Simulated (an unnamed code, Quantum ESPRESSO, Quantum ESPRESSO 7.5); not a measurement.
# K(100), 5 layers, one monolayer of S on hollow sites: vacuum level and surface dipole

Wanted: work functions and the surface dipole of K(100), 5 layers, one monolayer of S on hollow sites at several levels, with their cost.

Method: plane-wave DFT, PBE, GBRV ultrasoft pseudopotentials (geometry and cross-check by the unnamed code with PAW datasets; geometry under PBE), in Quantum ESPRESSO 7.5.

## (1) Starting point

The cell holds 6 atoms: 5 K and 1 S. Cell: a = 5.230 Å, b = 5.230 Å, c = 29.460 Å, α = 90.0°, β = 90.0°, γ = 90.0°. It derives from K. Vacuum lies along c.

This run has no spin polarisation although its electron count is odd. A spin-polarised state was not tried and may lie lower.

## (2) Relaxation with the unnamed code

A relaxation in the unnamed code fixes the structure of this slab for the runs on it.

Input file input.yaml:

```yaml
crystal:
  lattice:
    - [5.23, 0.0, 0.0]
    - [0.0, 5.23, 0.0]
    - [0.0, 0.0, 29.46]
  atoms:
    - { symbol: K, position: [0.0, 0.0, 0.2817379498] }
    - { symbol: K, position: [0.5, 0.5, 0.3705023761] }
    - { symbol: K, position: [0.0, 0.0, 0.4592668024] }
    - { symbol: K, position: [0.5, 0.5, 0.5480312288] }
    - { symbol: K, position: [0.0, 0.0, 0.6367956551] }
    - { symbol: S, position: [0.5, 0.5, 0.660797922] }
kpoints:
  mp_grid: { grid: [4, 4, 1] }
hamiltonian:
  xc: pbe
scf:
  occupations: { method: fermi_dirac, width: 0.1 }
  convergence: { dr2_threshold: 1.0e-08 }
efield:
  axis: 3
  dipole_correction: true
  ramp_position: 0.97
  ramp_width: 0.04
relax:
  f_tol: 0.01
  constraints: [{ sites: [0, 1, 2] }]
output:
  write_potential: true
  write_density: true
  volumetric_format: npy
```

Launch:

```bash
$ dft run input.yaml --threads 4 --pin off --max-ram 8192MiB --backend cpu --events-out ev --progress --plain --runs-dir out
```

Numbers of over 12 decimals in the logs are rounded to 6 here.

The log of the run:

```text
Engine: dft, aarch64-unknown-linux-gnu
Pseudopotentials: kind: paw
Pseudopotential: K, paw, valence charge 9, recommended cutoff 420 eV (normal), K.paw
Pseudopotential: S, paw, valence charge 6, recommended cutoff 420 eV (normal), S.paw
Functional definition: PBE
  parameter kappa = 0.804
  parameter beta = 0.066725
  exchange = pbe_x(kappa = kappa, mu = beta*pi^2/3)
  correlation = pbe_c(beta = beta)
Crystal: 6 atoms, lattice volume = 805.816 Å³
Basis set: ecut = 420 eV, 15795 PW (Γ), exchange–correlation on 72×72×400 points (8 copies of the dense FFT grid, shifted against one another)
Bands: 32, of which v1, the nominal top of the filled ones, is band 26 counted from 1 (25 counted from 0)
Symmetry: 8 space group operations
Space group: P4mm (ITA 99), of the structure as read, at distance tolerance 9.3e-5 Å
k-points: 6 of 16
Non-local potential: K, projectors of the file, l = 0: 3, l = 1: 2, l = 2: 2
Non-local potential: S, projectors of the file, l = 0: 2, l = 1: 2, l = 2: 2
PAW form: soft (Blöchl's): semilocal exchange-correlation on the pseudo side does not see the compensation charge
PAW one-centre angular grid: K, 110 points (default); XC on 64 Gauss nodes
PAW one-centre angular grid: S, 110 points (default); XC on 64 Gauss nodes
Initial density: superposition of atomic densities (neutral atoms: chi_scale 0, normalization atom), corrected by the library's trained network
Initial wavefunctions: pseudopotential atomic-orbital guess
Functional: x = pbe(κ = 0.804, μ = 0.219515), c = pbe(β = 0.066725)
SCF iter   1: F=—  HF=-8591.439094 eV  |F-HF|=—  |Δ(HF+E_count)|=         —  Δρ=4.02e-3  dr2=2.87e0  ethr=1.77e-3  p=-0.421 e·Å  D=-9.45e-2 V/Å  ΔV_dip=2.78 eV  dr2_dipole=1.62e0  V_vac-E_F(+/−)=5.24/2.45 eV  ⟨swp⟩=12.7  Hψ=1069  notcnv=0
efield: sawtooth ramp at fractional position 0.9700 (set: `efield.ramp_position`, or a place that a band, a saddle search or an elastic batch's reference lends), width 0.0400; the density the first Hamiltonian is built on has a dipole p = -0.421 e·Å; the dipole correction subtracts the counter field D = -9.45e-2 V/Å, which shifts the + side's vacuum level by +2.78 eV against the − side's; the planar-averaged density in the ramp window peaks in size at 4.5e-6 e/Å³
preconditioner: auto → LDOS  [metal: Δε(μ)=0.210 eV  Ē_g=2.008 eV  σ=0.100 eV  W_gap=0.42  n_scr=72 (ndim 8)  ℏωp=3.9 eV  f_vac=0.496  D(μ)=4.44/eV (n_scr^D=8)  β→1.0]
SCF iter   2: F=—  HF=-8591.417476 eV  |F-HF|=—  |Δ(HF+E_count)|=   2.16e-2  Δρ=4.38e-3  dr2=2.94e0  ethr=1.77e-3  p=-0.571 e·Å  D=-1.28e-1 V/Å  ΔV_dip=3.78 eV  dr2_dipole=1.60e0  V_vac-E_F(+/−)=5.82/2.04 eV  ⟨swp⟩=1.2  Hψ=241  notcnv=0
SCF iter   3: F=—  HF=-8591.367267 eV  |F-HF|=—  |Δ(HF+E_count)|=   5.02e-2  Δρ=5.86e-4  dr2=6.95e-2  ethr=1.77e-3  p=-0.512 e·Å  D=-1.15e-1 V/Å  ΔV_dip=3.39 eV  dr2_dipole=4.49e-2  V_vac-E_F(+/−)=5.66/2.27 eV  ⟨swp⟩=1.2  Hψ=193  notcnv=0
SCF iter   4: F=—  HF=-8591.366209 eV  |F-HF|=—  |Δ(HF+E_count)|=   1.06e-3  Δρ=2.97e-4  dr2=8.94e-3  ethr=1.36e-4  p=-0.535 e·Å  D=-1.20e-1 V/Å  ΔV_dip=3.54 eV  dr2_dipole=4.47e-3  V_vac-E_F(+/−)=5.74/2.20 eV  ⟨swp⟩=1.0  Hψ=232  notcnv=0
SCF iter   5: F=—  HF=-8591.366152 eV  |F-HF|=—  |Δ(HF+E_count)|=   5.73e-5  Δρ=2.21e-4  dr2=6.85e-3  ethr=1.75e-5  p=-0.538 e·Å  D=-1.21e-1 V/Å  ΔV_dip=3.56 eV  dr2_dipole=3.72e-3  V_vac-E_F(+/−)=5.75/2.20 eV  ⟨swp⟩=1.0  Hψ=192  notcnv=0
SCF iter   6: F=—  HF=-8591.366022 eV  |F-HF|=—  |Δ(HF+E_count)|=   1.30e-4  Δρ=4.71e-5  dr2=3.28e-4  ethr=1.34e-5  p=-0.537 e·Å  D=-1.21e-1 V/Å  ΔV_dip=3.55 eV  dr2_dipole=2.12e-4  V_vac-E_F(+/−)=5.75/2.20 eV  ⟨swp⟩=1.0  Hψ=192  notcnv=0
SCF iter   7: F=—  HF=-8591.366017 eV  |F-HF|=—  |Δ(HF+E_count)|=   5.21e-6  Δρ=6.82e-6  dr2=1.29e-6  ethr=6.43e-7  p=-0.536 e·Å  D=-1.20e-1 V/Å  ΔV_dip=3.55 eV  dr2_dipole=3.75e-10  V_vac-E_F(+/−)=5.75/2.21 eV  ⟨swp⟩=2.0  Hψ=200  notcnv=0
SCF iter   8: F=—  HF=-8591.366005 eV  |F-HF|=—  |Δ(HF+E_count)|=   1.20e-5  Δρ=4.99e-6  dr2=2.19e-6  ethr=2.52e-9  p=-0.536 e·Å  D=-1.20e-1 V/Å  ΔV_dip=3.55 eV  dr2_dipole=1.05e-6  V_vac-E_F(+/−)=5.75/2.21 eV  ⟨swp⟩=2.5  Hψ=335  notcnv=0
SCF iter   9: F=—  HF=-8591.366005 eV  |F-HF|=—  |Δ(HF+E_count)|=   9.05e-9  Δρ=9.09e-7  dr2=7.43e-8  ethr=2.52e-9  p=-0.536 e·Å  D=-1.20e-1 V/Å  ΔV_dip=3.55 eV  dr2_dipole=2.32e-8  V_vac-E_F(+/−)=5.75/2.21 eV  ⟨swp⟩=1.0  Hψ=192  notcnv=0
SCF iter  10: F=-8591.366005 eV  HF=-8591.366005 eV  |F-HF|=3.56e-9  |Δ(HF+E_count)|=   2.39e-9  Δρ=3.07e-7  dr2=4.75e-9  ethr=1.96e-11  p=-0.536 e·Å  D=-1.20e-1 V/Å  ΔV_dip=3.55 eV  dr2_dipole=1.96e-9  V_vac-E_F(+/−)=5.75/2.21 eV  ⟨swp⟩=10.7  Hψ=1344  notcnv=0
SCF 1 converged in 10 iterations: F = -8591.366005 eV  dr2 = 4.75e-9
  greatest PAW one-centre occupation: 0.988 electrons in one spin orbital (limit 2), on the K atom at site 2 (counted from 0), in its partial waves of l = 0
relax step   1: F+E_penalty+E_count = -8591.36600483 eV  Δ(F+E_penalty+E_count) = +0.000e0 eV  max|allowed force component| = 1.301e0 eV/Å  Δτ_max = 0.0000 Å  (10 SCF iters, accepted)
Initial density: handed on by an earlier stage of this run
Initial wavefunctions: those handed on with the density
iter 1 solved again at ethr=5.93e-4 eV; its pass at ethr=3.10e-3 eV (dr2=3.03e-1 eV) is discarded
SCF iter   1: F=—  HF=-8591.683383 eV  |F-HF|=—  |Δ(HF+E_count)|=         —  Δρ=1.79e-3  dr2=3.17e-1  ethr=5.93e-4  p=-0.536 e·Å  D=-1.20e-1 V/Å  ΔV_dip=3.55 eV  dr2_dipole=8.87e-2  V_vac-E_F(+/−)=5.79/2.25 eV  ⟨swp⟩=1.0  Hψ=656  notcnv=0
efield: sawtooth ramp at fractional position 0.9700 (set: `efield.ramp_position`, or a place that a band, a saddle search or an elastic batch's reference lends), width 0.0400; the density the first Hamiltonian is built on has a dipole p = -0.536 e·Å; the dipole correction subtracts the counter field D = -1.20e-1 V/Å, which shifts the + side's vacuum level by +3.55 eV against the − side's; the planar-averaged density in the ramp window peaks in size at 1.4e-6 e/Å³
preconditioner: auto → LDOS  [metal: Δε(μ)=0.072 eV  Ē_g=1.925 eV  σ=0.100 eV  W_gap=0.18  n_scr=72 (ndim 8)  ℏωp=3.9 eV  f_vac=0.494  D(μ)=6.01/eV (n_scr^D=10)  β→1.0]
SCF iter   2: F=—  HF=-8591.664028 eV  |F-HF|=—  |Δ(HF+E_count)|=   1.94e-2  Δρ=6.57e-4  dr2=4.06e-3  ethr=5.93e-4  p=-0.483 e·Å  D=-1.09e-1 V/Å  ΔV_dip=3.20 eV  dr2_dipole=1.13e-4  V_vac-E_F(+/−)=5.40/2.21 eV  ⟨swp⟩=2.0  Hψ=219  notcnv=0
[...]
SCF iter   7: F=—  HF=-8591.830111 eV  |F-HF|=—  |Δ(HF+E_count)|=   3.43e-8  Δρ=9.38e-7  dr2=1.54e-8  ethr=4.30e-10  p=-0.421 e·Å  D=-9.46e-2 V/Å  ΔV_dip=2.79 eV  dr2_dipole=3.04e-10  V_vac-E_F(+/−)=5.00/2.21 eV  ⟨swp⟩=2.0  Hψ=303  notcnv=0
SCF iter   8: F=-8591.830111 eV  HF=-8591.830111 eV  |F-HF|=7.46e-10  |Δ(HF+E_count)|=   1.21e-8  Δρ=3.13e-7  dr2=1.96e-9  ethr=1.96e-11  p=-0.421 e·Å  D=-9.46e-2 V/Å  ΔV_dip=2.79 eV  dr2_dipole=1.06e-10  V_vac-E_F(+/−)=5.00/2.21 eV  ⟨swp⟩=9.2  Hψ=1123  notcnv=0
SCF 3 converged in 8 iterations: F = -8591.830111 eV  dr2 = 1.96e-9
relax step   3: F+E_penalty+E_count = -8591.83011084 eV  Δ(F+E_penalty+E_count) = -1.653e-1 eV  max|allowed force component| = 9.089e-1 eV/Å  Δτ_max = 0.2000 Å  (8 SCF iters, accepted)
[...]
relax step   4: F+E_penalty+E_count = -8592.01961258 eV  Δ(F+E_penalty+E_count) = -1.895e-1 eV  max|allowed force component| = 2.485e-1 eV/Å  Δτ_max = 0.1951 Å  (9 SCF iters, accepted)
[...]
relax step   5: F+E_penalty+E_count = -8592.05162459 eV  Δ(F+E_penalty+E_count) = -3.201e-2 eV  max|allowed force component| = 6.166e-2 eV/Å  Δτ_max = 0.1922 Å  (8 SCF iters, accepted)
[...]
relax step   6: F+E_penalty+E_count = -8592.05913658 eV  Δ(F+E_penalty+E_count) = -7.512e-3 eV  max|allowed force component| = 3.790e-2 eV/Å  Δτ_max = 0.1594 Å  (9 SCF iters, accepted)
[...]
relax step   7: F+E_penalty+E_count = -8592.06414500 eV  Δ(F+E_penalty+E_count) = -5.008e-3 eV  max|allowed force component| = 9.239e-3 eV/Å  Δτ_max = 0.1950 Å  (10 SCF iters, accepted)
[...]
relax step   8: F+E_penalty+E_count = -8592.06514460 eV  Δ(F+E_penalty+E_count) = -9.996e-4 eV  max|allowed force component| = 1.113e-2 eV/Å  Δτ_max = 0.1232 Å  (9 SCF iters, accepted)
SCF iter   1: F=—  HF=-8592.065284 eV  |F-HF|=—  |Δ(HF+E_count)|=         —  Δρ=1.00e-4  dr2=4.27e-4  ethr=8.09e-6  p=-0.263 e·Å  D=-5.91e-2 V/Å  ΔV_dip=1.74 eV  dr2_dipole=7.00e-6  V_vac-E_F(+/−)=3.96/2.22 eV  ⟨swp⟩=2.0  Hψ=345  notcnv=0
efield: sawtooth ramp at fractional position 0.9700 (set: `efield.ramp_position`, or a place that a band, a saddle search or an elastic batch's reference lends), width 0.0400; the density the first Hamiltonian is built on has a dipole p = -0.263 e·Å; the dipole correction subtracts the counter field D = -5.91e-2 V/Å, which shifts the + side's vacuum level by +1.74 eV against the − side's; the planar-averaged density in the ramp window peaks in size at 1.4e-6 e/Å³
preconditioner: auto → LDOS  [metal: Δε(μ)=0.073 eV  Ē_g=1.954 eV  σ=0.100 eV  W_gap=0.18  n_scr=72 (ndim 8)  ℏωp=3.9 eV  f_vac=0.479  D(μ)=5.88/eV (n_scr^D=10)  β→1.0]
SCF iter   2: F=—  HF=-8592.065201 eV  |F-HF|=—  |Δ(HF+E_count)|=   8.28e-5  Δρ=6.69e-5  dr2=5.18e-5  ethr=8.38e-7  p=-0.264 e·Å  D=-5.94e-2 V/Å  ΔV_dip=1.75 eV  dr2_dipole=6.88e-6  V_vac-E_F(+/−)=3.97/2.23 eV  ⟨swp⟩=2.0  Hψ=309  notcnv=0
SCF iter   3: F=—  HF=-8592.065252 eV  |F-HF|=—  |Δ(HF+E_count)|=   5.08e-5  Δρ=3.13e-5  dr2=1.46e-5  ethr=1.02e-7  p=-0.264 e·Å  D=-5.93e-2 V/Å  ΔV_dip=1.75 eV  dr2_dipole=2.22e-7  V_vac-E_F(+/−)=3.97/2.22 eV  ⟨swp⟩=2.0  Hψ=329  notcnv=0
SCF iter   4: F=—  HF=-8592.065246 eV  |F-HF|=—  |Δ(HF+E_count)|=   6.03e-6  Δρ=5.98e-6  dr2=1.26e-6  ethr=2.87e-8  p=-0.264 e·Å  D=-5.94e-2 V/Å  ΔV_dip=1.75 eV  dr2_dipole=1.69e-8  V_vac-E_F(+/−)=3.97/2.22 eV  ⟨swp⟩=2.0  Hψ=260  notcnv=0
SCF iter   5: F=—  HF=-8592.065167 eV  |F-HF|=—  |Δ(HF+E_count)|=   7.88e-5  Δρ=2.87e-6  dr2=1.23e-7  ethr=2.47e-9  p=-0.265 e·Å  D=-5.94e-2 V/Å  ΔV_dip=1.75 eV  dr2_dipole=1.57e-9  V_vac-E_F(+/−)=3.98/2.23 eV  ⟨swp⟩=2.0  Hψ=225  notcnv=0
SCF iter   6: F=—  HF=-8592.065167 eV  |F-HF|=—  |Δ(HF+E_count)|=   5.12e-9  Δρ=7.94e-7  dr2=1.10e-8  ethr=2.42e-10  p=-0.265 e·Å  D=-5.94e-2 V/Å  ΔV_dip=1.75 eV  dr2_dipole=2.20e-11  V_vac-E_F(+/−)=3.98/2.23 eV  ⟨swp⟩=2.0  Hψ=267  notcnv=0
SCF iter   7: F=-8592.065167 eV  HF=-8592.065167 eV  |F-HF|=1.35e-10  |Δ(HF+E_count)|=  3.26e-10  Δρ=1.58e-7  dr2=6.76e-10  ethr=1.96e-11  p=-0.265 e·Å  D=-5.94e-2 V/Å  ΔV_dip=1.75 eV  dr2_dipole=1.86e-11  V_vac-E_F(+/−)=3.98/2.23 eV  ⟨swp⟩=8.3  Hψ=1048  notcnv=0
SCF 9 converged in 7 iterations: F = -8592.065167 eV  dr2 = 6.76e-10
relax step   9: F+E_penalty+E_count = -8592.06516706 eV  Δ(F+E_penalty+E_count) = -2.246e-5 eV  max|allowed force component| = 4.194e-3 eV/Å  Δτ_max = 0.0104 Å  (7 SCF iters, accepted)
NSCF: frozen V_eff on 6 k-points
the band table was solved once a step of the walk had ended and its energy, with any forces and stress, was formed, with the checks that follow a solve (988 applications of the Hamiltonian). They found nothing against the state; the energy, forces and stress were not computed again (output.eigenvalues in the input reference)
WARN: The output density's exchange-correlation potential varies sharply where the density is thin. Do not read a vacuum level from v_tot or v_xc, or from such a field of the output density. On a cell that repeats whose density bears no net charge and no dipole along the vacuum's axis use v_es (v_loc + v_h of the components); under efield.dipole_correction with no amplitude use v_es + v_field, which holds any externa [...]
SCF converged after 7 iterations
Free energy (F): -8592.065167 eV
Harris-Foulkes:  -8592.065167 eV  (|F-HF|=1.35e-10)
Internal energy: -8591.866972 eV  (E = F + TS)
E sigma→0 (E₀):  -8591.966070 eV
Entropy (-TS):   -0.198195 eV (-33.032 meV/atom)
Fermi energy:    -0.934276 eV
Dipole field:    D = -0.059409 V/Å  (p = -0.264562 e·Å, saw-weighted, corrected)
Work function:   Φ+ = 3.9753 eV   Φ− = 2.2251 eV
Levels:          The Fermi level and band energies are counted from a zero that moves with the ramp; work functions are not
--- Per-component energies (eV) ---
  E_band       = -842.233052
  E_kinetic    = 1366.663178
  E_local      = -14498.510830  (includes V_loc(G=0)·N_el)
  E_nonlocal   = 92.516672
  E_hartree    = 6624.254915
  E_xc         = -765.985790
  E_vxc        = -902.582918  (∫ρ·V_xc dr)
  E_paw        = -4509.259030  (= ΣΔE_a)
  E_vpaw       = -149.126007  (= ΣTr[D̂ρ^β])
  E_aug_tail   = -0.000015  (compensation charges beyond the density's cutoff)
  E_efield     = 0.007859  (sawtooth field / dipole correction)
  E_vefield    = 0.296627  (∫n·V_field dr)
  E_ewald      = 3098.446069
  E_smearing   = -0.198195  (= −TS)
  E_closure    = 0.000000  (closes the sum)
  Σ components = -8592.065167   (vs F -8592.065167, Δ=0.00e0)
--- Forces (eV/Å), atoms counted from 1 ---
  atom   1  K     -0.00000000     0.00000000    -0.00347590
  atom   2  K      0.00000000     0.00000000     0.02553580
  atom   3  K      0.00000000     0.00000000    -0.02206106
  atom   4  K     -0.00000000     0.00000000     0.00419445
  atom   5  K      0.00000000     0.00000000    -0.00091829
  atom   6  S      0.00000000     0.00000000    -0.00326854
  max |Σ_I F_I| component: 6.47e-6 eV/Å
--- Band table (eV; the first three rows and the last of 6) ---
  k-point 0: bands = [... 22 lower, -2.0312, -1.4138, -1.0639, -1.0639, -0.8229, 0.1014, 0.7741, 1.0358, ... 2 higher]
  k-point 1: bands = [... 22 lower, -1.7171, -1.4144, -1.2902, -1.0853, -0.5205, 0.1837, 0.4539, 0.8468, ... 2 higher]
  k-point 2: bands = [... 22 lower, -1.4388, -1.3235, -1.2146, -1.1065, -0.6615, -0.4579, 0.3162, 0.4027, ... 2 higher]
  k-point 5: bands = [... 22 lower, -1.4552, -1.2636, -0.1533, -0.0511, 0.0167, 0.0167, 0.5222, 0.5300, ... 2 higher]
--- Relaxed structure (9 steps of the walk, 9 accepted, 0 SCFs on fresh bases) ---
  F+E_penalty+E_count = -8592.06516706 eV   max|allowed force component| = 4.194e-3 eV/Å
  atoms:
    - { symbol: K, position: [0.0, 0.0, 0.281738] }
    - { symbol: K, position: [0.500000, 0.500000, 0.370502] }
    - { symbol: K, position: [0.0, 0.0, 0.4592668024] }
    - { symbol: K, position: [0.500000, 0.500000, 0.565214] }
    - { symbol: K, position: [0, 0.0, 0.676925] }
    - { symbol: S, position: [0.500000, 0.500000, 0.661281] }
```

Elapsed: 28 s, on 4 threads of Arm Neoverse V1, shared host; peak memory 0.92 GiB; 1.8 min of CPU time.

The steps of the relaxation:

```
step  energy less that of the first step (eV)  largest force component (eV/Å)
   1                                   0.0000                          1.3008
   2                                  -0.2988                          1.0947
   3                                  -0.4641                          0.9089
   4                                  -0.6536                          0.2485
   5                                  -0.6856                          0.0617
   6                                  -0.6931                          0.0379
   7                                  -0.6981                          0.0092
   8                                  -0.6991                          0.0111
   9                                  -0.6992                          0.0042
```

The atoms that moved most (Å):

```csv
atom,dx,dy,dz,length
K5,0.000,0.000,1.182,1.182
K4,0.000,0.000,0.506,0.506
S6,0.000,0.000,0.014,0.014
```

Final coordinates:

```xyz
6
Lattice="5.2300 0.0000 0.0000 0.0000 5.2300 0.0000 0.0000 0.0000 29.4600" Properties=species:S:1:pos:R:3
K     0.0000    0.0000    8.3000
K     2.6150    2.6150   10.9150
K     0.0000    0.0000   13.5300
K     2.6150    2.6150   16.6512
K     0.0000    0.0000   19.9422
S     2.6150    2.6150   19.4813
```

The relaxation lowers the energy by 117 meV an atom. Held were the atoms numbered 1, 2 and 3; the forces quoted are those on the free ones.

Read from the output:

- free energy: -8592.0652 eV
- energy at zero smearing: -8591.9661 eV
- smearing term TS: 0.1982 eV
- Fermi energy: -0.9343 eV
- symmetry operations: 8
- work function of the upper face: 3.975 eV
- work function of the lower face: 2.225 eV
- dipole along the normal: -0.2646 e·Å

(Part 1 of 6 ends here.)

[Logs are printed without paths, hosts, clocks, repeated set-up lines and the standing remarks that a program may print on its own settings, such as how far it seeks lower states.]

[Hosts, paths, dates, database ids (printed as entryN), source tags and the programs' standing remarks are cut or masked in the printed files.]

[Maps of the electrostatic potential energy from the unnamed code leave out the sawtooth potential of an applied field or a dipole correction, so their vacuum need not be flat; planar profiles and work functions include it.]
